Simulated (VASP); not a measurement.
# KTaO3 (001), KO below and TaO2 above, 4 units in VASP

How does KTaO3 (001), KO below and TaO2 above, 4 units behave as a surface?

Main program and level: VASP 6.6.1; PBE; plane waves and PAW (K_pv, O, Ta).

### Step 1. The structure

The cell holds 20 atoms: 4 K, 12 O and 4 Ta. Its edges and angles: a = 3.990 Å, b = 3.990 Å, c = 31.965 Å, α = 90.0°, β = 90.0°, γ = 90.0°. It derives from KTaO3 (perovskite KTaO3). Vacuum lies along c.

### Step 2. Surface relaxation

All atoms relax at the fixed cell.

The input, INCAR:

```
SYSTEM = KTaO3
PREC = Normal
ENCUT = 400
EDIFF = 1E-05
NELM = 120
ISMEAR = -1
SIGMA = 0.03
LREAL = Auto
ALGO = Fast
GGA = PE
NBANDS = 80
LORBIT = 11
LWAVE = .FALSE.
LCHARG = .FALSE.
KPAR = 4
IBRION = 2
NSW = 40
ISIF = 2
EDIFFG = -0.03
POTIM = 0.4
MAXMIX = 40
IDIPOL = 3
LDIPOL = .TRUE.
DIPOL = 0.5 0.5 0.506
```

The input, POSCAR:

```
KTaO3
1.0
    3.9900000000      0.0000000000      0.0000000000
    0.0000000000      3.9900000000      0.0000000000
    0.0000000000      0.0000000000     31.9650000000
K O Ta
4 12 4
Direct
    0.0000000000      0.0000000000      0.2815579540
    0.0000000000      0.0000000000      0.4063819803
    0.0000000000      0.0000000000      0.5312060066
    0.0000000000      0.0000000000      0.6560300328
    0.5000000000      0.5000000000      0.2815579540
    0.0000000000      0.5000000000      0.3439699672
    0.5000000000      0.0000000000      0.3439699672
    0.5000000000      0.5000000000      0.4063819803
    0.0000000000      0.5000000000      0.4687939934
    0.5000000000      0.0000000000      0.4687939934
    0.5000000000      0.5000000000      0.5312060066
    0.0000000000      0.5000000000      0.5936180197
    0.5000000000      0.0000000000      0.5936180197
    0.5000000000      0.5000000000      0.6560300328
    0.0000000000      0.5000000000      0.7184420460
    0.5000000000      0.0000000000      0.7184420460
    0.5000000000      0.5000000000      0.3439699672
    0.5000000000      0.5000000000      0.4687939934
    0.5000000000      0.5000000000      0.5936180197
    0.5000000000      0.5000000000      0.7184420460
```

The input, KPOINTS:

```
Automatic mesh
0
Gamma
8 8 1
0 0 0
```

PAW data sets: K_pv, O and Ta (PBE family, release 64).

Command:

```console
$ mpirun -np 4 vasp_std
```

Log:

```text
[banner, memory and clock lines left out]
running    4 mpi-ranks, on    1 nodes
[...]
LDA part: xc-table for (Slater+PW92), standard interpolation
 POSCAR, INCAR and KPOINTS ok, starting setup
[...]
entering main loop
       N       E                     dE             d eps       ncg     rms          rms(c)
DAV:   1     0.100958669690E+04    0.10096E+04   -0.47404E+04  2480   0.108E+03
DAV:   2    -0.636837095983E+02   -0.10733E+04   -0.10416E+04  3136   0.316E+02
DAV:   3    -0.195113544034E+03   -0.13143E+03   -0.13030E+03  2888   0.117E+02
DAV:   4    -0.198788246387E+03   -0.36747E+01   -0.36567E+01  2984   0.212E+01
[...]
RMM:  63    -0.160696775102E+03    0.19226E-04   -0.13298E-05  1518   0.969E-03    0.466E-02
RMM:  64    -0.160696795663E+03   -0.20561E-04   -0.28813E-05  1705   0.120E-02    0.508E-02
RMM:  65    -0.160696796609E+03   -0.94586E-06   -0.97206E-06  1424   0.693E-03
   1 F= -.16069680E+03 E0= -.16068246E+03  d E =-.160697E+03
[... from here on, the cycles between the ionic steps are left out ...]
   2 F= -.16203438E+03 E0= -.16203297E+03  d E =-.133759E+01
[...]
|     The electronic self-consistency was not achieved in the given           |
   4 F= -.16152324E+03 E0= -.16152324E+03  d E =0.539833E+00
   7 F= -.16240407E+03 E0= -.16240327E+03  d E =-.135947E+00
  10 F= -.16254250E+03 E0= -.16254250E+03  d E =-.275602E-01
  13 F= -.16258185E+03 E0= -.16258185E+03  d E =-.312938E-01
  16 F= -.16265760E+03 E0= -.16265750E+03  d E =-.748957E-01
  19 F= -.16268855E+03 E0= -.16268815E+03  d E =-.225191E-01
  22 F= -.16275823E+03 E0= -.16275823E+03  d E =-.922021E-01
  25 F= -.16280506E+03 E0= -.16280506E+03  d E =-.172201E-01
  28 F= -.16287093E+03 E0= -.16287093E+03  d E =-.402855E-01
  31 F= -.16291305E+03 E0= -.16291305E+03  d E =-.153441E-01
  34 F= -.16292570E+03 E0= -.16292570E+03  d E =-.124262E-01
  37 F= -.16293137E+03 E0= -.16293137E+03  d E =-.566933E-02
  39 F= -.16293525E+03 E0= -.16293525E+03  d E =-.147616E-02
  40 F= -.16293609E+03 E0= -.16293609E+03  d E =-.231141E-02
[...]
```

The job ended after 44 min (4 MPI ranks of Intel Xeon Platinum 8488C (Sapphire Rapids), shared host; peak memory 1.9 GiB).

The logs omit lines about the potential files and the build; timing stands in the text.

Parts of OUTCAR (step 2):

```text
 dipolmoment           0.000000      0.000000      0.128759 electrons x Angstroem

 k-point     1 :       0.0000    0.0000    0.0000
  band No.  band energies     occupation
    ...
     56      -2.9613      2.00000
     57      -2.7439      2.00000
     58      -2.7439      2.00000
     59      -2.4287      2.00000
     60      -2.4287      2.00000
     61      -0.1266      0.00000
     62      -0.0603      0.00000
     63       0.3326      0.00000
     64       0.6912      0.00000
     65       1.0197      0.00000
    ...

  Total       -8.2213386     -8.2213386     -4.5377464      0.0000000      0.0000000     -0.0000000
  in kB      -25.8840732    -25.8840732    -14.2866467      0.0000000      0.0000000     -0.0000000
  external PRESSURE =     -22.0182644 kB  Pullay stress =       0.0000000 kB

 POSITION                                       TOTAL-FORCE (eV/Angst)
 -----------------------------------------------------------------------------------
      0.00000      0.00000      8.52360        -0.000000      0.000000      0.007837
      0.00000      0.00000     12.76887        -0.000000      0.000000     -0.060254
      0.00000      0.00000     16.93795         0.000000      0.000000     -0.043180
      0.00000      0.00000     21.14674         0.000000      0.000000     -0.011984
      1.99500      1.99500      8.75137        -0.000000     -0.000000     -0.081130
      0.00000      1.99500     10.80494         0.000000      0.000000     -0.063790
      1.99500      0.00000     10.80494         0.000000      0.000000     -0.063790
      1.99500      1.99500     12.94683        -0.000000     -0.000000     -0.126130
      0.00000      1.99500     14.99945         0.000000     -0.000000      0.018885
      1.99500      0.00000     14.99945         0.000000      0.000000      0.018885
      1.99500      1.99500     17.11030         0.000000      0.000000     -0.143019
      0.00000      1.99500     19.15129         0.000000      0.000000      0.122349
      1.99500      0.00000     19.15129         0.000000      0.000000      0.122349
      1.99500      1.99500     21.29035         0.000000      0.000000      0.087121
[...]
-----------------------------------------------------------------------------------
    total drift:                                0.000000      0.000000      0.010009

  FREE ENERGIE OF THE ION-ELECTRON SYSTEM (eV)
  ---------------------------------------------------
  free  energy   TOTEN  =      -162.9360900590 eV

  energy  without entropy=     -162.9360900590  energy(sigma->0) =     -162.93609006

 vacuum level on the upper side and lower side of the slab         3.004         1.553

[... 19 further parts left out ...]
[key lines of the parts left out:]
E-fermi :  -0.9119
```

CONTCAR:

```
KTaO3
   1.00000000000000
     3.9900000000000002    0.0000000000000000    0.0000000000000000
     0.0000000000000000    3.9900000000000002    0.0000000000000000
     0.0000000000000000    0.0000000000000000   31.9649999999999999
  K               O               Ta
     4    12     4
Direct
     0.0000000000000000    0.0000000000000000    0.2666540869754618
     0.0000000000000000    0.0000000000000000    0.3994639516753904
     0.0000000000000000    0.0000000000000000    0.5298906562918674
     0.0000000000000000    0.0000000000000000    0.6615592741427385
     0.5000000000000000    0.5000000000000000    0.2737797817729850
     0.0000000000000000    0.5000000000000000    0.3380240192295114
     0.5000000000000000    0.0000000000000000    0.3380240192295114
     0.5000000000000000    0.5000000000000000    0.4050313070967888
     0.0000000000000000    0.5000000000000000    0.4692461376261945
     0.5000000000000000    0.0000000000000000    0.4692461376261945
     0.5000000000000000    0.5000000000000000    0.5352823323810536
     0.0000000000000000    0.5000000000000000    0.5991331695184516
     0.5000000000000000    0.0000000000000000    0.5991331695184516
     0.5000000000000000    0.5000000000000000    0.6660519177402081
     0.0000000000000000    0.5000000000000000    0.7319163201397515
     0.5000000000000000    0.0000000000000000    0.7319163201397515
     0.5000000000000000    0.5000000000000000    0.3314366638486307
     0.5000000000000000    0.5000000000000000    0.4627310045915617
     0.5000000000000000    0.5000000000000000    0.5928635253134582
     0.5000000000000000    0.5000000000000000    0.7234402314420413
```

The steps of the relaxation (22 of 40):

```tsv
step	energy less that of the first step (eV)	largest force (eV/Å)
1	0.0000	4.1291
3	-1.3663	2.2205
5	-1.5713	1.6736
7	-1.7073	1.4788
8	-1.8163	0.9102
10	-1.8457	1.3432
12	-1.8538	1.0375
14	-1.8859	0.8669
16	-1.9608	1.0207
18	-1.9692	1.2549
20	-2.0409	0.8362
21	-2.0513	1.5357
23	-2.0818	0.4806
25	-2.1083	0.5476
27	-2.1581	0.4636
29	-2.1876	0.7984
31	-2.2163	0.3107
33	-2.2222	0.3460
34	-2.2289	0.4320
36	-2.2364	0.1457
38	-2.2370	0.2138
40	-2.2393	0.1447
```

The atoms that moved most (Å):

```tsv
atom	dx	dy	dz	length
K1	0.000	0.000	-0.476	0.476
O15	0.000	0.000	0.431	0.431
O16	0.000	0.000	0.431	0.431
Ta17	0.000	0.000	-0.401	0.401
O14	0.000	0.000	0.320	0.320
O5	0.000	0.000	-0.249	0.249
K2	0.000	0.000	-0.221	0.221
Ta18	0.000	0.000	-0.194	0.194
```

The relaxed structure:

```xyz
20
Lattice="3.9900 0.0000 0.0000 0.0000 3.9900 0.0000 0.0000 0.0000 31.9650" Properties=species:S:1:pos:R:3
K     0.0000    0.0000    8.5236
K     0.0000    0.0000   12.7689
K     0.0000    0.0000   16.9380
K     0.0000    0.0000   21.1467
O     1.9950    1.9950    8.7514
O     0.0000    1.9950   10.8049
O     1.9950    0.0000   10.8049
O     1.9950    1.9950   12.9468
O     0.0000    1.9950   14.9994
O     1.9950    0.0000   14.9994
O     1.9950    1.9950   17.1103
O     0.0000    1.9950   19.1513
O     1.9950    0.0000   19.1513
O     1.9950    1.9950   21.2904
O     0.0000    1.9950   23.3957
O     1.9950    0.0000   23.3957
Ta    1.9950    1.9950   10.5944
Ta    1.9950    1.9950   14.7912
Ta    1.9950    1.9950   18.9509
Ta    1.9950    1.9950   23.1248
```

The run used up its steps with a largest force of 0.14 eV/Å at its last finished step, so it is continued.

(Part 1 of 5 ends here.)

[Lines on the potential files, build, host, timing and source positions are cut from VASP's logs without a mark.]

[Logs are printed without paths, hosts, clocks, repeated set-up lines and the standing remarks that a program may print on its own settings, such as how far it seeks lower states.]

[Hosts, paths, dates, database ids (printed as entryN), source tags and the programs' standing remarks are cut or masked in the printed files.]

[In band tables of VASP the shares of atoms and orbitals are scaled to a sum of 1 inside the atoms' spheres.]

[Runs that stopped without an error message from VASP are left out.]
